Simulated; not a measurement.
## 4 guesses for Mg₃ZnTe₄ and where they end

Theory: DFT PBE, scalar-relativistic, plane waves, PAW. All cells share a 420 eV cutoff and Γ-centred k meshes spaced at most about 0.3 Å⁻¹ (about 0.25 or finer for metals, 2π included). No spin polarisation in the final relaxations.

Each guess was relaxed in cell and atoms at zero pressure, within the symmetry of its start. These are static total energies at zero pressure. Coordination counts Te atoms around Mg and Zn (those within 1.25 times the shortest such distance or 1.15 times the sum of covalent radii, 1.27 where that leaves under three). For orderings, «n of Z unlike» gives the unlike atoms among the Z nearest shared sites at the start, averaged over those sites.

```json
{"guess": "1", "made from": "Mg/Zn on zinc blende sites, 6.0 of 12 unlike", "start group": "P-43m", "V start (Å³/atom)": "25.5", "end group": "P-43m", "V end (Å³/atom)": "33.2", "coordination at the end": "Mg 4, Zn 4", "gap on mesh (eV)": "1.81", "E over the lowest end (meV/atom)": "1"}
{"guess": "2", "made from": "Mg/Zn on rock salt sites, 4.0 of 12 unlike", "start group": "P4/mmm", "V start (Å³/atom)": "25.5", "end group": "?", "V end (Å³/atom)": "?", "coordination at the end": "?", "gap on mesh (eV)": "?", "E over the lowest end (meV/atom)": "?"}
{"guess": "3", "made from": "Mg/Zn on nickel arsenide sites, 1.0 of 2 unlike", "start group": "P-3m1", "V start (Å³/atom)": "25.5", "end group": "P-3m1", "V end (Å³/atom)": "26.1", "coordination at the end": "Mg 6, Zn 6", "gap on mesh (eV)": "0.22", "E over the lowest end (meV/atom)": "116"}
{"guess": "4", "made from": "Mg/Zn on zinc blende sites, 4.0 of 12 unlike", "start group": "P-4m2", "V start (Å³/atom)": "25.5", "end group": "P-4m2", "V end (Å³/atom)": "33.2", "coordination at the end": "Mg 4, Zn 4", "gap on mesh (eV)": "1.82", "E over the lowest end (meV/atom)": "0"}
```

Guess 2 as it starts:

```cif
data_structure
_symmetry_space_group_name_H-M 'P4/mmm'
_symmetry_Int_Tables_number 123
_cell_length_a 4.1620
_cell_length_b 4.1620
_cell_length_c 11.7720
_cell_angle_alpha 90.000
_cell_angle_beta 90.000
_cell_angle_gamma 90.000
_cell_volume 203.92
loop_
_atom_site_label
_atom_site_type_symbol
_atom_site_symmetry_multiplicity
_atom_site_Wyckoff_symbol
_atom_site_fract_x
_atom_site_fract_y
_atom_site_fract_z
_atom_site_occupancy
Mg1 Mg 2 h 0.50000 0.50000 0.25000 1
Mg2 Mg 1 b 0.00000 0.00000 0.50000 1
Zn1 Zn 1 a 0.00000 0.00000 0.00000 1
Te1 Te 2 g 0.00000 0.00000 0.25000 1
Te2 Te 1 d 0.50000 0.50000 0.50000 1
Te3 Te 1 c 0.50000 0.50000 0.00000 1
```

Problem. Predict the end of this guess and its energy over the lowest end.

Solution. It ends in Mg and Zn ordered on rock salt sites, space group P4/mmm (No. 123), with a = 4.187 Å, c = 11.904 Å, 26.1 Å³/atom and no gap. It lies 131 meV/atom over the lowest end, above guess 3 and so the highest of the set. Counting Te atoms around Mg and Zn, this end has Mg 6, Zn 6 and the lowest (guess 4) has Mg 4, Zn 4.

```
Mg Zn Te
1.0
     4.18738    0.00000    0.00000
     0.00000    4.18738    0.00000
     0.00000    0.00000   11.90362
Mg Zn Te
3 1 4
Direct
  0.50000 0.50000 0.24869
  0.00000 0.00000 0.50000
  0.50000 0.50000 0.75131
  0.00000 0.00000 0.00000
  0.00000 0.00000 0.24590
  0.50000 0.50000 0.50000
  0.00000 0.00000 0.75410
  0.50000 0.50000 0.00000
```

Energies over the elements count from the elements' standard structures at the same level, with no fitted energy shifts.

Problem. Is the lowest end bound against the elements?

Solution. Yes: its formation energy is −0.768 eV/atom. Whether it is stable depends on the other phases of the system, which aren't compared here.

The k mesh leaves some 4 meV/atom of noise in the energy of each metallic cell. These runs have no spin–orbit coupling, which can matter for Te. Kohn–Sham gaps at this level usually fall short of measured ones. The missing spin–orbit coupling can work the other way here. The reference form of Te is held partly by dispersion forces, which this level lacks. With atoms moved at random, P-4m2 came back. Other cells relaxed within their symmetry can be saddle points. A lower structure may well exist outside this small set. Some types were kept out of the candidates beforehand, so the set may lack a known form.

Timing: 4 of the runs behind this (PBE cell relaxation; inputs of 8 atoms) took 59 s to 4.7 min of wall time each, on one thread of Arm Neoverse V2. Launch command: `dft run input.yaml --threads 1 --pin off --max-ram 2560MiB --backend cpu --events-out ev --progress --plain --runs-dir out`. The hosts were shared with other jobs. The program was a development build.
